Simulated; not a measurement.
The calculation used DFT PBE, scalar-relativistic, plane waves, PAW, and for the lanthanide a 4f-in-core norm-conserving potential. All cells share a 660 eV cutoff and Γ-centred k meshes spaced about 0.3 Å⁻¹ or finer (0.25 for metals, 2π included). No spin polarisation.

These are static total energies at zero pressure.

Compare these two cells of Nd2BeCl, each relaxed at this level.

A.

```cif
data_structure
_symmetry_space_group_name_H-M 'P4/mmm'
_symmetry_Int_Tables_number 123
_cell_length_a 3.4255
_cell_length_b 3.4255
_cell_length_c 8.0009
_cell_angle_alpha 90.000
_cell_angle_beta 90.000
_cell_angle_gamma 90.000
_cell_volume 93.88
loop_
_atom_site_label
_atom_site_type_symbol
_atom_site_symmetry_multiplicity
_atom_site_Wyckoff_symbol
_atom_site_fract_x
_atom_site_fract_y
_atom_site_fract_z
_atom_site_occupancy
Nd1 Nd 2 g 0.00000 0.00000 0.71975 1
Be1 Be 1 d 0.50000 0.50000 0.50000 1
Cl1 Cl 1 c 0.50000 0.50000 0.00000 1
```

B.

```cif
data_structure
_symmetry_space_group_name_H-M 'P4/mmm'
_symmetry_Int_Tables_number 123
_cell_length_a 4.0932
_cell_length_b 4.0932
_cell_length_c 5.7932
_cell_angle_alpha 90.000
_cell_angle_beta 90.000
_cell_angle_gamma 90.000
_cell_volume 97.06
loop_
_atom_site_label
_atom_site_type_symbol
_atom_site_symmetry_multiplicity
_atom_site_Wyckoff_symbol
_atom_site_fract_x
_atom_site_fract_y
_atom_site_fract_z
_atom_site_occupancy
Nd1 Nd 1 a 0.00000 0.00000 0.00000 1
Nd2 Nd 1 d 0.50000 0.50000 0.50000 1
Be1 Be 1 c 0.50000 0.50000 0.00000 1
Cl1 Cl 1 b 0.00000 0.00000 0.50000 1
```

Problem. Which form is favoured at zero pressure, and by what margin per atom?

Solution. B is lower, by 86 meV/atom. A has space group P4/mmm (No. 123), 23.5 Å³/atom and no gap on its mesh; B has space group P4/mmm (No. 123), 24.3 Å³/atom and no gap. Counting Be or Nd atoms around Cl (for each partner element, those within 1.25 times its shortest distance or 1.15 times the sum of covalent radii, where it is the nearest in units of that sum or under 1.3), A has Cl 8 and B has Cl 6. The lower one is the more open, so pressure narrows the difference. In A, Nd is surrounded by 4 Be at 2.99 Å, 4 Cl at 3.30 Å and 5 Nd at 3.43–3.52 Å; Be is surrounded by 8 Nd at 2.99 Å, 4 Be at 3.43 Å and 2 Cl at 4.00 Å; around Cl lie 8 Nd at 3.30 Å, 4 Cl at 3.43 Å and 2 Be at 4.00 Å. In B, around Nd on its first site lie 4 Be at 2.89 Å, 2 Cl at 2.90 Å and 12 Nd at 4.09 Å; Be has 6 Nd at 2.89–2.90 Å; Cl is surrounded by 6 Nd at 2.89–2.90 Å; 1 more site not described. Both come from trial cells of a structure search.

In P4/mmm at 23.5 Å³/atom, P4/mmm at 24.3 Å³/atom an odd number of valence electrons (the lanthanide is held trivalent, its 4f shell in the core) allows no gap without spin; another valence of the lanthanide, a larger cell or a magnetic state could open one. Cells relaxed within their symmetry can be saddle points.

The lanthanide is trivalent by construction, without f bands, f moments or other valences.

Timing: of two of the runs behind this (PBE cell relaxation; inputs of 4 atoms), the shorter took 62 s of wall time and the longer 82 s, on one thread of Arm Neoverse V2. Launch command: `dft run input.yaml --threads 1 --pin off --max-ram 2816MiB --backend cpu --events-out ev --progress --plain --runs-dir out`. The hosts were shared with other jobs. The program was a development build.
